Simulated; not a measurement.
Method: DFT PBE, scalar-relativistic, plane waves, PAW. Settings: cutoff 420 eV, Γ-centred meshes spaced at most about 0.3 Å⁻¹, and about 0.25 Å⁻¹ or finer for metals (2π included), Gaussian smearing. No spin polarisation.

All energies are static (0 K, no zero-point motion).

Two relaxed structures of Al3B2As:

1. Space group C2 (No. 5), monoclinic, a = 10.955 Å, b = 3.869 Å, c = 3.882 Å, β = 92.8°. Al on a site of symmetry 1 has 4 B at 2.19–2.27 Å; around Al on a site of symmetry 2 lie 2 B at 2.21 Å and 2 As at 2.56 Å; B has 1 As at 2.16 Å and 5 Al at 2.19–2.27 Å; around As lie 2 B at 2.16 Å, 2 Al at 2.56 Å and 6 Al at 2.93–3.10 Å.

2. Space group I4/mmm (No. 139), tetragonal, a = 3.837 Å, c = 12.693 Å. Al on a site of symmetry -4m2 is surrounded by 4 B at 2.19 Å and 4 Al at 2.71 Å; around Al on a site of symmetry 4/mmm lie 2 B at 2.12 Å and 4 As at 2.71 Å; B is surrounded by 5 Al at 2.12–2.19 Å; As has 4 Al at 2.71 Å.

Question: Which is lower in energy, and by how much?

Answer: Cell 1 is lower, by 0.34 eV/atom. Cell 1 has space group C2 (No. 5), 13.7 Å³/atom and a gap of 0.56 eV on its mesh; cell 2 has space group I4/mmm (No. 139), 15.6 Å³/atom and no gap. Counting Al or B atoms around As (for each partner element, those within 1.25 times its shortest distance or 1.15 times the sum of covalent radii, where it is the nearest in units of that sum or under 1.3; a plus sign parts groups by distance over the sum of covalent radii), cell 1 has As 4+6 and cell 2 has As 4. The denser one is the lower, and pressure would at first widen the difference. Even the lower one lies +0.08 eV/atom against the reference forms of the elements (uncorrected), so neither is stable at this level. Origin: cell 1, invented, then shaken at random and relaxed again; cell 2, invented. Shaken at random and relaxed again, cell 2 falls into cell 1, 0.34 eV/atom lower, so it is a saddle point or a shallow minimum.

Kohn–Sham gaps at this level usually fall short of measured ones. Cells without such a test can be saddle points.
